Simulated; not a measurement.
Run, CaHBr

Input file of the program:

```yaml
crystal:
  lattice:
    - [3.831976, 0.0, 0.0]
    - [0.0, 3.831976, 0.0]
    - [0.0, 0.0, 8.41604]
  atoms:
    - { symbol: Ca, position: [0.0, 0.5, 0.16] }
    - { symbol: Ca, position: [0.5, 0.0, 0.84] }
    - { symbol: H, position: [0.0, 0.0, 0.0] }
    - { symbol: H, position: [0.5, 0.5, 0.0] }
    - { symbol: Br, position: [0.0, 0.5, 0.675] }
    - { symbol: Br, position: [0.5, 0.0, 0.325] }
  symmetry: { tolerance: 0.0003 }
kpoints:
  mp_grid: { grid: [7, 7, 3], shift: [0, 0, 0] }
  band_path:
    path:
      - [0.0, 0.0, 0.0]
      - [0.0, 0.5, 0.0]
      - [0.5, 0.5, 0.0]
      - [0.0, 0.0, 0.0]
      - [0.0, 0.0, 0.5]
      - [0.0, 0.5, 0.5]
      - [0.5, 0.5, 0.5]
      - [0.0, 0.0, 0.5]
    npoints: 7
magnetization:
  spin_polarized: false
scf:
  occupations: { method: cold, width: 0.0187 }
  lower_state_search: "off"
  max_iter: 200
hamiltonian:
  pseudopotentials: { kind: paw }
  xc: pbe
basis:
  ecutwfc: 420
  fft_grid_basis: typed
output:
  forces: true
  stress: true
  eigenvalues: true
  bader: true
  populations: true
  elf: true
  write_potential: true
  volumetric_format: npy
  dos:
    e_range: [-12, 8]
    de: 0.05
    projected: { site_lists: { Br: [Br], Ca: [Ca], H: [H] } }
checkpoint:
  read: saved_state
```

The saved state is an earlier solution for the same cell, perhaps on another mesh. 

Excerpt of what it printed:

```
Pseudopotentials: kind: paw
Pseudopotential: Ca, paw, valence charge 10, recommended cutoff 420 eV (normal), Ca.paw
Pseudopotential: H, paw, valence charge 1, recommended cutoff 420 eV (normal), H.paw
Pseudopotential: Br, paw, valence charge 7, recommended cutoff 420 eV (normal), Br.paw
Functional definition: PBE
  exchange = pbe_x(kappa = kappa, mu = beta*pi^2/3)
  correlation = pbe_c(beta = beta)
Crystal: 6 atoms, lattice volume = 123.581 Å³
Basis set: ecut = 420 eV, 2413 PW (Γ), exchange–correlation on 54×54×120 points (8 copies of the dense FFT grid, shifted against one another)
Bands: 24, of which v1, the nominal top of the filled ones, is band 18 counted from 1 (17 counted from 0)
Symmetry: 16 space group operations
Space group: P4/nmm (ITA 129), of the structure as read, at distance tolerance 1.5e-3 Å
k-points: 20 of 147
Initial density: read from a saved state, or passed on in memory by an earlier SCF of this step, an earlier step, the calling program or the single point that the run made first
Functional: x = pbe(κ = 0.804, μ = 0.2195), c = pbe(β = 0.0667)
SCF iter   1: F=—  Δρ=2.23e-4  dr2=7.35e-5
SCF iter   2: F=—  S|Δr|=    0.00e0  Δρ=1.08e-4  dr2=1.78e-5
SCF iter   3: F=—  S|Δr|=    0.00e0  Δρ=2.22e-5  dr2=1.28e-6
SCF iter   4: F=-9239.8575 eV  S|Δr|=    0.00e0  Δρ=6.43e-6  dr2=3.22e-8
Free energy (F): -9239.8575 eV
Harris-Foulkes:  -9239.8575 eV  (|F-HF|=1.29e-7)
Internal energy: -9239.8575 eV  (E = F + TS)
E sigma→0 (E₀):  -9239.8575 eV
Fermi energy:    5.7766 eV
--- Per-component energies (eV) ---
  E_band       = -339.8022
  E_kinetic    = 850.5861
  E_local      = -2101.1563  (includes V_loc(G=0)·N_el)
  E_nonlocal   = 270.0693
  E_hartree    = 684.6759
  E_xc         = -823.4895
  E_vxc        = -575.3822  (∫ρ·V_xc dr)
  E_paw        = -6210.7543  (= ΣΔE_a)
  E_vpaw       = -153.2684  (= ΣTr[D̂ρ^β])
  E_aug_tail   = -0.0024  (compensation charges beyond the density's cutoff)
  E_ewald      = -1909.7863
  E_smearing   =  0.0000  (= −TS)
--- Forces (eV/Å), atoms counted from 1 ---
  atom   1  Ca     0.0000     0.0000    -0.1523
  atom   2  Ca     0.0000     0.0000     0.1523
  atom   3  H      0.0000     0.0000     0.0000
  atom   4  H      0.0000     0.0000     0.0000
  atom   5  Br     0.0000     0.0000     0.1705
  atom   6  Br     0.0000     0.0000    -0.1705
--- Stress (GPa, compression-positive) ---
       -0.0922       0.0000       0.0000
        0.0000      -0.0922       0.0000
        0.0000       0.0000      -0.7917
  P = ⅓ Tr σ = -0.3254 GPa (-3.254 kbar)
--- Löwdin populations: 6 sites ---
  site symbol       q [e]
     0     Ca      8.4295
     1     Ca      8.4295
     2      H      1.6760
     3      H      1.6760
     4     Br      7.6399
     5     Br      7.6399
  spilling = 0.0141 (of n_electrons = 36.0000)
```

Origin: a known structure type with other elements, at an estimated volume, so it need not be a known compound.

Run time: the run behind this (6 atoms in its input) took 28 s on one thread (processor not recorded). The program was a development build.
